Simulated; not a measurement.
A trial cell of B4Pd, before relaxation:

```yaml
crystal:
  lattice:
    - [-1.84145, 1.84145, 3.66483]
    - [1.84145, -1.84145, 3.66483]
    - [1.84145, 1.84145, -3.66483]
  atoms:
    - { symbol: B, position: [0.50000, 0.00000, 0.50000] }
    - { symbol: B, position: [0.00000, 0.50000, 0.50000] }
    - { symbol: B, position: [0.22770, 0.22770, 0.00000] }
    - { symbol: B, position: [0.77230, 0.77230, 0.00000] }
    - { symbol: Pd, position: [0.00000, 0.00000, 0.00000] }
```

Method: DFT PBE, scalar-relativistic, plane waves, PAW. Cutoff 420 eV, Gaussian smearing, Γ-centred meshes. Cell and atoms relax first on a coarse mesh and then on a finer one. In between, the cell is made exact in the group found at 0.06 Å. In metals the finer mesh still leaves noise of several meV/atom or more. The steps can't lower the symmetry of their start. No spin polarisation in the relaxation; trial moments died out in a coarse test.

A guess keeps its type if space group and coordination stay and the shape of the cell changes little (axis ratios within about 15 %, angles within 6°); the volume may change.

Question: Does this structure survive the relaxation?

Answer: It doesn't keep its type. The symmetry stays I4/mmm (No. 139). The volume per atom grows by 4.1 %, from 9.9 to 10.4 Å³. The shortest distance goes from 1.67 Å (B–Pd) to 1.57 Å (B–B). The ratio c/a of the conventional cell changes by a factor of 0.68. Counting neighbours within 15 % of an atom's shortest distance, the start has B 1/2, Pd 6 and the end B 1/6, Pd 6. In detail, at the end B on a site of symmetry mmm has 2 Pd at 2.13 Å and 4 B at 2.27 Å; B on a site of symmetry 4mm has 1 B at 1.57 Å, 1 Pd at 2.07 Å and 4 B at 2.27 Å; around Pd lie 6 B at 2.07–2.13 Å.

```cif
data_structure
_symmetry_space_group_name_H-M 'I4/mmm'
_symmetry_Int_Tables_number 139
_cell_length_a 4.2541
_cell_length_b 4.2541
_cell_length_c 5.7213
_cell_angle_alpha 90.000
_cell_angle_beta 90.000
_cell_angle_gamma 90.000
_cell_volume 103.54
loop_
_atom_site_label
_atom_site_type_symbol
_atom_site_symmetry_multiplicity
_atom_site_Wyckoff_symbol
_atom_site_fract_x
_atom_site_fract_y
_atom_site_fract_z
_atom_site_occupancy
B1 B 4 c 0.00000 0.50000 0.00000 1
B2 B 4 e 0.00000 0.00000 0.36251 1
Pd1 Pd 2 a 0.00000 0.00000 0.00000 1
```

Energies over the elements count from the elements' standard structures at the same level, with no fitted energy shifts.

Question: At what energy does it end?

Answer: +1.38 eV/atom. The separate elements lie lower, so it is unstable against them.

The last run used a 12×12×12 mesh for its 5-atom cell and Gaussian smearing of 0.10 eV. Symmetry constrained the relaxation, so the result can be a saddle point. Another cell of B4Pd relaxed alike, in P-6m2, lies 0.94 eV/atom lower, so this cell isn't the stable form at this level.

In counts of neighbours, a slash parts the counts of unlike sites.

Wall times with 5 atoms in the input, where recorded: PBE single point (2 runs), 0.97 to 3.4 s each; PBE cell relaxation (3 runs), 13 to 16 s each. They ran on one thread of Intel Xeon 6975P-C (Granite Rapids). Launch command: `dft run input.yaml --threads 1 --pin off --max-ram 2560MiB --backend cpu --events-out ev --progress --plain --runs-dir out`. This isn't a like-for-like benchmark. The hosts were shared with other jobs. The program was a development build.
